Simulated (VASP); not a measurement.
VASP inputs for CsI (CsCl)

INCAR

```
NELM = 120
GGA = PE
SIGMA = 0.02
IBRION = 2
LWAVE = .FALSE.
EDIFFG = -5E-3
NSW = 40
LREAL = .FALSE.
ISMEAR = -1
LCHARG = .FALSE.
EDIFF = 1E-7
NBANDS = 15
ENCUT = 600
LASPH = .TRUE.
ISIF = 3
PREC = Accurate
```

KPOINTS

```
KPOINTS created by Atomic Simulation Environment
0
Gamma
6 6 6
0 0 0
```

POSCAR

```
Cs I
 1.0000000000000000
     4.7778286663999996    0.0000000000000000    0.0000000000000000
     0.0000000000000000    4.7778286663999996    0.0000000000000000
     0.0000000000000000    0.0000000000000000    4.7778286663999996
 Cs  I
   1   1
Cartesian
  0.0000000000000000  0.0000000000000000  0.0000000000000000
  2.3889143331999998  2.3889143331999998  2.3889143331999998
```

VASP ran with the recommended PBE PAW datasets (16 valence electrons in the cell).

Problem. Estimate the main results of this run.

Solution. relaxed cell vector lengths 4.670, 4.670, 4.670 Å; relaxed cell volume 101.88 Å³.

Run time: the PBE relaxation behind this (2 atoms in its input) took 30 s of wall time on one MPI rank of Intel Xeon Platinum 8488C. Launch command: `mpirun -np 1 vasp_std`. The host was shared with other jobs, which can slow a run.
